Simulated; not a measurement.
Level of theory: DFT PBE, scalar-relativistic, plane waves, PAW. All cells share a 420 eV cutoff and Γ-centred k meshes spaced about 0.3 Å⁻¹ or finer (0.25 for metals, 2π included). No spin polarisation.

Temperature and zero-point effects are left out.

Two forms of Sn5As were relaxed alike.

A.

```yaml
crystal:
  lattice:
    - [4.73157, 0.00000, 0.00000]
    - [-2.36578, 4.09766, 0.00000]
    - [0.00000, 0.00000, 10.94022]
  atoms:
    - { symbol: Sn, position: [0.66667, 0.33333, 0.67068] }
    - { symbol: Sn, position: [0.66667, 0.33333, 0.93632] }
    - { symbol: Sn, position: [0.00000, 0.00000, 0.24041] }
    - { symbol: Sn, position: [0.33333, 0.66667, 0.32237] }
    - { symbol: Sn, position: [0.33333, 0.66667, 0.58644] }
    - { symbol: As, position: [0.00000, 0.00000, 0.99378] }
```

B.

```yaml
crystal:
  lattice:
    - [3.69387, 0.00000, 0.00000]
    - [0.00000, 3.69387, 0.00000]
    - [0.00000, 0.00000, 11.59027]
  atoms:
    - { symbol: Sn, position: [0.50000, 0.50000, 0.32888] }
    - { symbol: Sn, position: [0.50000, 0.50000, 0.67112] }
    - { symbol: Sn, position: [0.00000, 0.00000, 0.13994] }
    - { symbol: Sn, position: [0.00000, 0.00000, 0.86006] }
    - { symbol: Sn, position: [0.00000, 0.00000, 0.50000] }
    - { symbol: As, position: [0.50000, 0.50000, 0.00000] }
```

Problem. Which is lower in energy, and by how much?

Solution. A is lower, by 59 meV/atom. A has Sn and As ordered on diamond sites, space group P3m1 (No. 156), 35.4 Å³/atom and no gap on its mesh; B has space group P4/mmm (No. 123), 26.4 Å³/atom and no gap. Counting Sn atoms around As (those within 1.25 times the shortest such distance or 1.15 times the sum of covalent radii; a plus sign parts nearer from farther groups; the shortest distance is added where it is long for a bond), A has As 4 and B has As 8+2 from 3.1 Å. The lower one is the more open, so pressure narrows the difference. In A, Sn on its first site is surrounded by 4 Sn at 2.88–2.91 Å; around Sn on its second site lie 3 As at 2.80 Å and 1 Sn at 2.91 Å; As is surrounded by 4 Sn at 2.70–2.80 Å; 3 more sites not described. In B, Sn on a site of symmetry 4mm has 8 Sn at 3.28–3.41 Å, 4 Sn at 3.69 Å, 1 As at 3.81 Å and 1 Sn at 3.97 Å; Sn on a second site of symmetry 4mm has 4 As at 3.07 Å, 5 Sn at 3.24–3.41 Å, 4 Sn at 3.69 Å and 1 Sn at 4.17 Å; As is surrounded by 8 Sn at 3.07 Å, 4 As at 3.69 Å and 2 Sn at 3.81 Å; 1 more site not described. Both come from trial cells of a structure search.

With atoms moved at random, A came back. B had no clear such test and can be a saddle point.

Wall time of the runs, where recorded: PBE cell relaxation (2 runs, 6 atoms), 90 s to 8.1 min each on one thread; PBE phonon run, 11 min on 3 threads. They ran on Intel Xeon at 2.7 GHz. Launch command of the longest: `dft run input.yaml --threads 3 --pin off --max-ram 7680MiB --backend cpu --events-out ev --progress --plain --runs-dir out`. The times give a sense of scale, and aren't a controlled comparison. The hosts were shared, so the times are rough. The program was a development build.
